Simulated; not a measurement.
# Cl started on an O site next to a Ti vacancy in rutile TiO2, 71 atoms, charge 0

Method: DFT, PBEsol, PAW, plane waves.

Command:

```sh
dft run in.yaml --threads 8 --pin off --max-ram 118750MiB --runs-dir r --events-out ev --progress --plain --backend cuda --devices 0, --max-vram 170GiB
```

The input less its lattice and atoms (starting moments on atoms near the defect: 1 μB in all):

```yaml
crystal:
  symmetry: { detect: false }
kpoints:
  mp_grid: { grid: [1, 1, 1], shift: [0.25, 0.25, 0.25] }
hamiltonian:
  xc: pbesol
magnetization:
  spin_polarized: true
scf:
  occupations: { method: fermi_dirac, width: 0.01 }
relax:
  f_tol: 0.03
  max_steps: 80
  escape_saddle: false
  adjacent_minimum: "off"
output:
  forces: true
  eigenvalues: true
  populations: true
```

Start:

```
Ti O Cl
1.0
     9.18283    0.00000    0.00000
     0.00000    9.18283    0.00000
     0.00000    0.00000    8.81661
Ti O Cl
23 47 1
Direct
  0.99964 0.00436 0.00010
  0.99997 0.00265 0.33167
  0.00004 0.00052 0.66263
  0.99967 0.49570 0.99882
  0.00084 0.49950 0.33079
  0.99713 0.49748 0.66527
  0.49935 0.99847 0.00044
  0.49593 0.99740 0.33270
  0.50346 0.99479 0.66849
  0.50098 0.49752 0.00256
  0.49790 0.50469 0.66308
  0.24891 0.24723 0.16891
  0.25198 0.25028 0.50151
  0.24779 0.24990 0.83447
  0.24835 0.74843 0.16713
  0.24835 0.74846 0.49836
  0.24909 0.75041 0.83162
  0.75084 0.25233 0.16606
  0.75074 0.25289 0.49915
  0.74826 0.25182 0.83506
  0.74966 0.75040 0.16456
  0.75315 0.74942 0.49795
  0.75096 0.74879 0.83271
  0.15351 0.15384 0.99879
  0.15654 0.14883 0.33267
  0.15290 0.15087 0.66602
  0.15321 0.65247 0.00120
  0.15371 0.65026 0.33610
  0.15121 0.64948 0.66854
  0.64863 0.15125 0.00019
  0.64706 0.15089 0.33370
  0.65114 0.15384 0.66336
  0.65283 0.64750 0.99724
  0.65253 0.65155 0.33063
  0.65179 0.65095 0.66906
  0.34907 0.34718 0.99808
  0.34900 0.34349 0.33589
  0.34703 0.34898 0.66690
  0.34945 0.84918 0.00141
  0.34862 0.84898 0.33343
  0.34749 0.84856 0.66781
  0.84933 0.34534 0.00288
  0.84657 0.34997 0.33369
  0.84296 0.34654 0.66683
  0.85007 0.84497 0.99491
  0.84989 0.84609 0.33615
  0.84759 0.84358 0.66973
  0.09908 0.39906 0.16238
  0.09882 0.40175 0.49647
  0.09822 0.40271 0.83532
  0.09863 0.90047 0.16725
  0.09895 0.90261 0.49680
  0.10036 0.89941 0.83069
  0.59753 0.40390 0.16929
  0.59678 0.40451 0.83459
  0.59766 0.90367 0.16175
  0.59253 0.89932 0.50165
  0.59834 0.90449 0.83253
  0.40055 0.09968 0.16679
  0.40508 0.09885 0.50354
  0.40259 0.09921 0.83405
  0.40145 0.60139 0.16550
  0.40359 0.60055 0.50141
  0.40504 0.59838 0.83231
  0.89911 0.09624 0.16769
  0.90746 0.10106 0.49574
  0.90343 0.09556 0.83228
  0.90525 0.59765 0.16520
  0.90351 0.59969 0.49667
  0.90432 0.59888 0.83505
  0.59831 0.40355 0.49647
```

Steps:

| step | energy less the first (eV) | largest force component (eV/Å) |
| --- | --- | --- |
| start | 0.000 | 6.135 |
| 1 | -2.861 | 2.006 |
| 2 | -4.058 | 1.802 |
| 3 | -4.372 | 0.364 |
| 4 | -4.403 | 0.398 |
| 5 | -4.426 | 0.177 |
| 6 | -4.450 | 0.112 |
| 7 | -4.455 | 0.107 |
| 8 | -4.463 | 0.074 |
| 9 | -4.469 | 0.065 |
| 10 | -4.472 | 0.057 |
| 11 | -4.474 | 0.031 |
| 12 | -4.476 | 0.034 |
| 13 | -4.477 | 0.041 |
| 14 | -4.478 | 0.033 |
| 15 | -4.478 | 0.021 |

End:

```xyz
71
Lattice="9.1828 0.0000 0.0000 0.0000 9.1828 0.0000 0.0000 0.0000 8.8166" Properties=species:S:1:pos:R:3 pbc="T T T"
Ti    9.1086    0.0944    0.0009
Ti    0.1173    9.0493    2.8849
Ti    0.0170    9.1156    5.9126
Ti    0.0277    4.5380    0.0054
Ti    9.1828    4.5801    2.9429
Ti    9.1729    4.6596    5.8826
Ti    4.6594    9.1686    8.8112
Ti    4.6053    9.1621    2.9454
Ti    4.5141    9.1804    5.8731
Ti    4.6128    4.6042    0.1846
Ti    4.4486    4.7352    6.0054
Ti    2.3811    2.2995    1.5091
Ti    2.2499    2.3014    4.4339
Ti    2.3019    2.2857    7.3759
Ti    2.3586    6.8046    1.4806
Ti    2.3338    6.8538    4.3920
Ti    2.2508    6.9391    7.4007
Ti    6.8956    2.3030    1.4553
Ti    7.0546    2.0953    4.4103
Ti    6.7906    2.3870    7.3010
Ti    6.8880    6.8256    1.5116
Ti    6.8211    6.8557    4.3658
Ti    6.9168    6.9135    7.3575
O     1.4077    1.4107    0.0151
O     1.4096    1.3880    2.9436
O     1.4119    1.3787    5.9118
O     1.3533    6.0013    8.8074
O     1.3738    5.9927    2.9426
O     1.3178    6.0239    5.9123
O     6.0396    1.3272    8.7712
O     6.0475    1.3049    2.9038
O     5.9964    1.3878    5.8463
O     5.9982    5.9937    8.8105
O     6.0293    6.0871    2.9319
O     5.9802    5.9631    5.8739
O     3.2030    3.2063    0.0073
O     3.1734    3.1624    2.9928
O     3.1814    3.2097    5.8978
O     3.1829    7.8225    8.8116
O     3.1955    7.7941    2.9359
O     3.1534    7.8580    5.9132
O     7.8567    3.1450    8.7688
O     7.8253    3.1578    2.9430
O     7.7473    3.2050    5.8144
O     7.7920    7.8088    8.7861
O     7.8398    7.7870    2.9384
O     7.8056    7.7821    5.8927
O     0.9270    3.6952    1.4813
O     0.8919    3.6890    4.4232
O     0.9056    3.6978    7.3254
O     0.9122    8.2847    1.4134
O     0.9199    8.2881    4.4291
O     0.8957    8.2945    7.3677
O     5.6370    3.5920    1.2695
O     5.4821    3.6891    7.3264
O     5.4929    8.2688    1.4576
O     5.4865    8.2841    4.4263
O     5.4757    8.2617    7.3236
O     3.7296    0.9113    1.4667
O     3.7027    0.8987    4.3917
O     3.7208    0.9278    7.3611
O     3.6468    5.5535    1.3732
O     3.5614    5.5941    4.6498
O     3.6506    5.5462    7.4114
O     8.3242    0.8828    1.4907
O     8.3458    0.8530    4.3962
O     8.3046    0.9161    7.3081
O     8.2752    5.4525    1.4572
O     8.2747    5.4788    4.3938
O     8.2554    5.4611    7.3591
Cl    5.2484    3.7076    3.9293
```

Self-consistency was reached.

Time: 21 s of wall time on one NVIDIA GB200 with 8 processor threads, on a host shared with other runs; peak host memory 2 GiB.

**Question.** How much energy did the relaxation gain, and which atom moved most?

**Answer.** 4.48 eV in 15 steps, from a start with small random displacements; atom 71 (Cl) moved 0.51 Å, the median atom 0.06 Å (drift of the whole cell removed).

The moment started at 1 μB and ended at 1.0 μB; no other spin state is shown. The program warned that the state may not be the lowest. The one k point has no symmetry partners, which can distort the end along one axis.
